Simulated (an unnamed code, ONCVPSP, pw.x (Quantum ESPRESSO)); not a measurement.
# Equation-of-state test of one ONCV potential (Pa (Z = 91))

* Element: Pa
* Generator: ONCVPSP 4.0.1.1 (patched build)
* Type: optimised norm-conserving Vanderbilt (ONCV)
* Functional: PBE
* Relativity: scalar-relativistic
* Frozen core: [Xe] 4f14 5d10
* Valence charge: 13
* Reference configuration: 5f2 6s2 6p6 6d1 7s1 (charge +1)
* Partial waves: 6s+7s: rc 3.22 bohr, ncon 3, nbas 7, qcut 5.9 1/bohr, 2 projectors; 6p: rc 2.50 bohr, ncon 3, nbas 6, qcut 5.4 1/bohr, 1 projector; 6d: rc 3.10 bohr, ncon 4, nbas 8, qcut 2.7 1/bohr, 2 projectors, debl 1.5 Ha; 5f: rc 1.70 bohr, ncon 4, nbas 8, qcut 9.2 1/bohr, 2 projectors, debl 0.8 Ha
* Local potential: polynomial inside 1.65 bohr (lpopt 3, dvloc0 0 Ha)
* Core correction: Teter function, fcfact 4.25, rcfact 1.7

Crystal test: fcc Pa in pw.x 7.5, no spin, 12³ k-points, Fermi–Dirac smearing 0.01 Ry, cutoffs 95/380 Ry. The reference is all-electron LAPW (unnamed code) with the same functional, mesh and smearing; V0 and B0 come from Birch–Murnaghan fits to the pressures at five volumes. Errors are pseudo minus all-electron; Δ is the rms difference of the E(V) curves that follow from these fits, minima aligned, over ±6 % about the mean V0. Mesh and smearing are coarse, so the numbers serve the comparison and aren't converged zero-temperature values; the lattice is a test structure that the element need not adopt.

All-electron: a0 = 4.665 Å (V0 = 25.38 Å³/atom), B0 = 92.7 GPa.

Task: How far does the potential miss the all-electron equation of state?

Result: mean pressure error (GPa): +1.89; a0 (Å): 4.697; a0 error (%): +0.68; B0 error (%): -4.4; Δ (meV/atom): 10.2. This is a poor potential for the solid. The generator flags a localised state at positive energy (s at 36 eV).

| V (Å³/atom) | P all-electron (GPa) | P pseudo (GPa) |
| --- | --- | --- |
| 23.947 | 6.09 | 8.15 |
| 24.577 | 3.20 | 5.18 |
| 25.207 | 0.66 | 2.54 |
| 25.837 | -1.58 | 0.23 |
| 26.467 | -3.55 | -1.83 |

Task: At the middle volume, how do free energy and pressure move when the wave cutoff is lowered (ecutrho kept at four times it)?

Result:

| cutoff (Ry) | shift of F (meV/atom) | shift of P (GPa) |
| --- | --- | --- |
| 43 | +1898.1 | -23.23 |
| 57 | +384.7 | -13.59 |
| 76 | +6.2 | -0.60 |

Input at the middle volume:

```
&control
  calculation='scf', prefix='x', pseudo_dir='./', outdir='./tmp', tstress=.true., disk_io='low'
/
&system
  ibrav=0, nat=1, ntyp=1, ecutwfc=95, ecutrho=380, nbnd=14,
  occupations='smearing', smearing='fd', degauss=0.01
/
&electrons
  conv_thr=1e-09, mixing_beta=0.4, electron_maxstep=70
/
ATOMIC_SPECIES
Pa 1.0 Pa.UPF
CELL_PARAMETERS angstrom
  0.00000000 2.32718221 2.32718221
  2.32718221 0.00000000 2.32718221
  2.32718221 2.32718221 0.00000000
ATOMIC_POSITIONS crystal
Pa 0.0000 0.0000 0.0000
K_POINTS automatic
12 12 12 0 0 0
```

```bash
pw.x < Pa.scf.in > Pa.scf.out
```

Lines of the output:

```
Message from routine setup:
     using ibrav=0 with symmetry is DISCOURAGED, use correct ibrav instead
     lattice parameter (alat)  =       6.2193  a.u.
     unit-cell volume          =     170.1053 (a.u.)^3
     number of electrons       =        13.00
     number of Kohn-Sham states=           14
     kinetic-energy cutoff     =      95.0000  Ry
     charge density cutoff     =     380.0000  Ry
     scf convergence threshold =      1.0E-09
     Exchange-correlation= PBE
     number of k points=    72  Fermi-Dirac smearing, width (Ry)=  0.0100
     iteration #  1     ecut=    95.00 Ry     beta= 0.40
     total energy              =    -102.44900889 Ry
     estimated scf accuracy    <       1.47411207 Ry
     iteration #  2     ecut=    95.00 Ry     beta= 0.40
     total energy              =    -102.60213324 Ry
     estimated scf accuracy    <       0.05349602 Ry
     iteration #  3     ecut=    95.00 Ry     beta= 0.40
     total energy              =    -102.62460289 Ry
     estimated scf accuracy    <       0.02533592 Ry
     iteration #  4     ecut=    95.00 Ry     beta= 0.40
     total energy              =    -102.63008032 Ry
     estimated scf accuracy    <       0.00262156 Ry
     iteration #  5     ecut=    95.00 Ry     beta= 0.40
     total energy              =    -102.62988986 Ry
     estimated scf accuracy    <       0.00433148 Ry
     iteration #  6     ecut=    95.00 Ry     beta= 0.40
     total energy              =    -102.63091999 Ry
     estimated scf accuracy    <       0.00009785 Ry
     iteration #  7     ecut=    95.00 Ry     beta= 0.40
     total energy              =    -102.63091401 Ry
     estimated scf accuracy    <       0.00002165 Ry
     iteration #  8     ecut=    95.00 Ry     beta= 0.40
     total energy              =    -102.63092080 Ry
     estimated scf accuracy    <       0.00000975 Ry
     iteration #  9     ecut=    95.00 Ry     beta= 0.40
     total energy              =    -102.63092308 Ry
     estimated scf accuracy    <       0.00000018 Ry
     iteration # 10     ecut=    95.00 Ry     beta= 0.40
     total energy              =    -102.63092315 Ry
     estimated scf accuracy    <          7.1E-09 Ry
     iteration # 11     ecut=    95.00 Ry     beta= 0.40
     total energy              =    -102.63092318 Ry
     estimated scf accuracy    <       0.00000005 Ry
     iteration # 12     ecut=    95.00 Ry     beta= 0.40
     total energy              =    -102.63092311 Ry
     estimated scf accuracy    <       0.00000011 Ry
     iteration # 13     ecut=    95.00 Ry     beta= 0.40
     total energy              =    -102.63092312 Ry
     estimated scf accuracy    <       0.00000019 Ry
     iteration # 14     ecut=    95.00 Ry     beta= 0.40
     total energy              =    -102.63092314 Ry
     estimated scf accuracy    <       0.00000001 Ry
     iteration # 15     ecut=    95.00 Ry     beta= 0.40
     total energy              =    -102.63092314 Ry
     estimated scf accuracy    <          9.9E-09 Ry
     iteration # 16     ecut=    95.00 Ry     beta= 0.40
     the Fermi energy is    20.1798 ev
!    total energy              =    -102.63092314 Ry
     estimated scf accuracy    <          6.1E-10 Ry
     smearing contrib. (-TS)   =      -0.00816644 Ry
     The total energy is F=E-TS. E is the sum of the following terms:
     one-electron contribution =       8.23268923 Ry
     hartree contribution      =       6.88131735 Ry
     xc contribution           =     -29.64126244 Ry
     ewald contribution        =     -88.09550084 Ry
     convergence has been achieved in  16 iterations
          total   stress  (Ry/bohr**3)                   (kbar)     P=       25.44
```

The run at the middle volume (72 k-points, 16 iterations) took about 2.1 min on one core of a shared host (Neoverse-N1, 64 threads, 124 GiB, load 56).
